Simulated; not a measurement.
The calculation used DFT PBE, scalar-relativistic, plane waves, PAW, and for the lanthanide a 4f-in-core norm-conserving potential. All cells share a 690 eV cutoff and Γ-centred k meshes spaced at most about 0.3 Å⁻¹ (about 0.25 or finer for metals, 2π included). Spin is collinear in cells that carry moments; the others ran without spin or lost their moments.

Each guess is relaxed in cell and atoms at zero pressure, on a coarse mesh first where it starts far from rest and then on a converged one. The steps can't lower the symmetry of the start, but it can rise. Energies are static (0 K, no zero-point motion).

Two unrelaxed guesses for Tb3InOs:

A.

```
CELL_PARAMETERS angstrom
4.19125 0.00000 0.00000
0.00000 4.19125 0.00000
0.00000 0.00000 4.19125
ATOMIC_POSITIONS crystal
Tb 0.50000 0.00000 0.00000
Tb 0.00000 0.50000 0.00000
Tb 0.00000 0.00000 0.50000
In 0.00000 0.00000 0.00000
Os 0.50000 0.50000 0.50000
```

B.

```
CELL_PARAMETERS angstrom
5.78853 0.00000 0.00000
-2.89427 5.01302 0.00000
0.00000 0.00000 9.66311
ATOMIC_POSITIONS crystal
Tb 0.46415 0.00000 0.25000
Tb 0.00000 0.46415 0.25000
Tb 0.53585 0.53585 0.25000
Tb 0.53585 0.00000 0.75000
Tb 0.00000 0.53585 0.75000
Tb 0.46415 0.46415 0.75000
In 0.00000 0.00000 0.00000
In 0.00000 0.00000 0.50000
Os 0.00000 0.00000 0.25000
Os 0.00000 0.00000 0.75000
```

Question: Where do they end, and which end is lower?

Answer: B ends lower, by 0.82 eV/atom. A: Pm-3m at 14.7 Å³/atom → Pm-3m (antiperovskite type) at 33.6 Å³/atom; B: P6_3/mcm at 28.0 Å³/atom → P6_3/mcm at 34.7 Å³/atom. Counting all near atoms (those within 1.25 times the shortest distance at each site; a plus sign parts nearer from farther groups), the end of A has Tb 2, In 6, Os 12+8 and the end of B has Tb 1+4, In 2, Os 5. End of A. Conventional cell: a = 5.518 Å. Tb is surrounded by 2 In at 2.76 Å, 4 Os at 3.90 Å and 8 Tb at 3.90 Å; In is surrounded by 6 Tb at 2.76 Å; around Os lie 12 Tb at 3.90 Å. End of B. Conventional cell: a = 6.231 Å, c = 10.318 Å. Tb has 1 Os at 2.74 Å, 4 Tb at 3.18 Å and 1 Os at 3.49 Å; In has 2 Os at 2.58 Å; Os has 2 In at 2.58 Å, 3 Tb at 2.74 Å and 3 Tb at 3.49 Å.

Ends held by symmetry can be saddle points. Neither end is the lowest form computed: that has the antiperovskite type, space group Pm-3m (No. 221) and lies 0.56 eV/atom below the better end. Even the lowest of the cells shown lies +0.48 eV/atom against the elements. These runs have no spin–orbit coupling, which can matter for Os. The magnetic state reached may not be the lowest. Some candidate types were left out of the draw beforehand, so a known form may be missing.

The lanthanide is trivalent by construction, without f bands, f moments or other valences. The reference runs of the other elements, and any phases without the lanthanide, used 420 eV, which shifts energies against them by under 10 meV/atom. The lanthanide's reference is the lowest of its hcp, dhcp and fcc cells.
